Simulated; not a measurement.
Rocksalt BeS at its r2SCAN geometry, run at 2 levels of theory. Spin-unpolarised throughout. Whether this structure exists isn't addressed.

The PBE0 input:
```yaml
crystal:
  lattice:
    - [0.0, 2.3172971938, 2.3172971938]
    - [2.3172971938, 0.0, 2.3172971938]
    - [2.3172971938, 2.3172971938, 0.0]
  atoms:
    - { symbol: Be, position: [0.0, 0.0, 0.0] }
    - { symbol: S, position: [0.5, 0.5, 0.5] }
kpoints:
  mp_grid: { grid: [6, 6, 6] }
  band_path:
    path:
      - [0.0, 0.0, 0.0]
      - [0.5, 0.0, 0.5]
      - [0.625, 0.25, 0.625]
      - [0.375, 0.375, 0.75]
      - [0.5, 0.5, 0.5]
      - [0.5, 0.25, 0.75]
      - [0.0, 0.148438, -0.151042]
      - [0.0, 0.5, 0.5]
    npoints: 1
hamiltonian:
  xc: pbe0
scf:
  occupations: { method: fixed }
  n_extra_bands: 4
output:
  forces: true
  stress: true
  eigenvalues: true
```

Main results, then, where recorded, the levels near the gap in eV from the Fermi energy (columns number the bands from 0), one row a point of the path (Γ, X, U, K, L, W, K–Γ (0.60), X):
```
Crystal: 2 atoms, lattice volume = 24.887 Å³
Symmetry: 48 space group operations
Space group: Fm-3m (ITA 225)
```
```
Basis set: ecut = 420 eV, 531 PW (Γ)
k-points: 16 of 216
SCF 1 stopped early in 2 iterations: F = -995.822778 eV  dr2 = 4.88e-5
SCF 2 stopped early in 6 iterations: F = -996.782299 eV  dr2 = 5.43e-7
hybrid outer 1: dexx = +3.697e-3 eV, tail = 2.06e-6 eV
SCF 3 converged in 2 iterations: F = -996.782303 eV  dr2 = 9.60e-9
hybrid outer 2: dexx = +2.696e-8 eV, tail = 1.98e-8 eV, Δε = 4.14e-4 eV
Free energy (F): -996.782303 eV
Fermi energy:    7.058746 eV
--- Stress (GPa, compression-positive) ---
       -1.663563       0.000000       0.000000
        0.000000      -1.663563       0.000000
        0.000000       0.000000      -1.663563
  P = ⅓ Tr σ = -1.6636 GPa (-16.636 kbar)
```
```tsv
band_1	band_2	band_3	band_4	band_5	band_6
-0.340	-0.340	-0.340	7.142	10.631	10.631
-7.500	-3.494	-3.494	2.453	5.911	14.155
-6.723	-5.692	-2.715	3.825	9.349	10.174
-6.723	-5.692	-2.715	3.825	9.349	10.174
-8.029	-0.547	-0.547	5.654	5.654	5.831
-5.988	-5.988	-4.322	6.692	7.443	11.217
-3.688	-2.249	0.019	7.127	7.412	9.794
-7.500	-3.494	-3.494	2.453	5.911	14.155
```

PBE0 gives an indirect gap of 2.43 eV, from K–Γ (0.60 of the way from K) to X; the least direct gap is 5.95 eV at X.

r2SCAN0. Against the first input these blocks differ (the band path and keys that only write files left aside):
```yaml
hamiltonian:
  xc: r2scan0
```

```
Basis set: ecut = 500 eV, 609 PW (Γ)
k-points: 16 of 216
SCF 1 stopped early in 4 iterations: F = -1000.344529 eV  dr2 = 8.42e-5
SCF 2 stopped early in 9 iterations: F = -1000.152919 eV  dr2 = 1.80e-7
hybrid outer 1: dexx = +1.335e-3 eV, tail = 9.07e-7 eV
SCF 3 converged in 2 iterations: F = -1000.152939 eV  dr2 = 2.17e-9
hybrid outer 2: dexx = +1.252e-8 eV, tail = 5.11e-9 eV, Δε = 4.65e-4 eV
Free energy (F): -1000.152939 eV
Fermi energy:    6.982638 eV
--- Stress (GPa, compression-positive) ---
       -0.892219       0.000000       0.000000
        0.000000      -0.892219       0.000000
        0.000000       0.000000      -0.892219
  P = ⅓ Tr σ = -0.8922 GPa (-8.922 kbar)
```
```tsv
band_1	band_2	band_3	band_4	band_5	band_6
-0.310	-0.310	-0.310	7.712	10.957	10.957
-7.601	-3.537	-3.537	2.710	6.232	14.919
-6.808	-5.767	-2.746	4.126	9.738	10.663
-6.808	-5.767	-2.746	4.126	9.738	10.663
-8.158	-0.566	-0.566	6.016	6.016	6.276
-6.060	-6.060	-4.371	7.002	7.904	11.654
-3.715	-2.253	0.025	7.546	7.884	10.213
-7.601	-3.537	-3.537	2.710	6.232	14.919
```

r2SCAN0 gives an indirect gap of 2.69 eV, from K–Γ (0.60 of the way from K) to X; the least direct gap is 6.25 eV at X. The mean pressure is -0.9 GPa (compression positive), so r2SCAN0 would shrink the cell's volume. (The program warns that its thresholds are loose for a hybrid's stress.)

Totals of different functionals can't be compared.

The meshes of the hybrids are coarse, so their gaps aren't converged to the digits shown.

Wall times with 2 atoms in the input: PBE band structure, 0.68 s; r2SCAN relaxation, 2.1 s; PBE relaxation, 2.8 s; PBE0 single point, 15 s; r2SCAN0 single point, 22 s. They ran on 2 threads of Arm Neoverse V2. Launch command: `dft run input.yaml --threads 2 --pin off --max-ram 2211MiB --backend cpu --events-out ev --progress --plain --runs-dir out`. The times give a sense of scale, and aren't a controlled comparison. The hosts were shared, and the program was a development build.
